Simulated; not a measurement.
Calculated O-17 NMR of the central transition for SiP₂O₇ under strain

Cell: a structure deposited in the COD, relaxed with PBE at fixed cell and then changed (z compressed by 3 %, ions relaxed).

```
CELL_PARAMETERS angstrom
4.71580 0.00000 0.00000
-2.35790 4.08400 0.00000
0.00000 0.00000 11.55949
ATOMIC_POSITIONS crystal
Si 0.00000 0.00000 0.01040
Si 0.00000 0.00000 0.51040
P 0.66667 0.33333 0.39311
P 0.33333 0.66667 0.89311
P 0.66667 0.33333 0.12769
P 0.33333 0.66667 0.62769
O 0.94894 0.27683 0.09763
O 0.67211 0.94894 0.59763
O 0.72317 0.67211 0.09763
O 0.05106 0.72317 0.59763
O 0.32789 0.05106 0.09763
O 0.27683 0.32789 0.59763
O 0.66667 0.33333 0.26040
O 0.33333 0.66667 0.76040
O 0.94894 0.27683 0.42317
O 0.67211 0.94894 0.92317
O 0.72317 0.67211 0.42317
O 0.05106 0.72317 0.92317
O 0.32789 0.05106 0.42317
O 0.27683 0.32789 0.92317
```

Atoms are numbered from 1 in the order listed; like atoms form one site, named after its first atom.

Method: Kohn–Sham DFT, PBE, plane waves and PAW, scalar-relativistic, 420 eV cutoff, Γ-centred 6×6×2 k-points, Fermi–Dirac smearing 0.02 eV.

O-17 has I = 5/2 and Q = -25.58 mb (Pyykkö 2018); at 7.05 T its Larmor frequency is ν₀ = 40.7 MHz. Only the quadrupole interaction is simulated: positions count from each site's isotropic chemical shift, and shift anisotropy, dipolar and J coupling are left out.

Problem. Give C_Q, η, the quadrupolar product P_Q = |C_Q|(1 + η²/3)^½, the second-order isotropic shift and the breadth of the pattern (static powder) for each O site.

Solution. 

| site | first shell | C_Q (MHz) | η | P_Q (MHz) | δ_QIS (ppm) | breadth (kHz) |
| --- | --- | --- | --- | --- | --- | --- |
| O7 | 1 P at 1.52 Å, 1 Si at 1.76 Å, angle 136° | -7.32 | 0.34 | 7.46 | -201 | 53.6 |
| O13 | 2 P at 1.53 Å, angle 180° | -9.42 | 0.00 | 9.42 | -321 | 68.1 |

δ_QIS = −(ν_Q²/30ν₀²)[I(I+1) − 3/4](1 + η²/3) × 10⁶ ppm with ν_Q = 3|C_Q|/[2I(2I−1)]; it falls as 1/B₀² in ppm, and the breadth as 1/B₀ in kHz.

An axis of threefold or higher order runs through O13, so V_zz lies along it and η is zero. At O7 V_zz runs parallel to the line that joins its two neighbours (within 11°).

At this changed cell the PBE pressure is 10 GPa. The database positions were far from equilibrium, so the relaxed structure may not be the compound's real one.

Cost: the run behind this (20 atoms in its input) took 31 s of wall time on 4 threads of Intel Xeon Platinum 8259CL (Skylake/Cascade Lake), with a peak memory of 0.88 GiB. The command was `dft run input.yaml --threads 4 --pin off --max-ram 8192MiB --backend cpu --events-out ev --progress --plain --runs-dir out`. The host was shared with other jobs. The program was a development build.
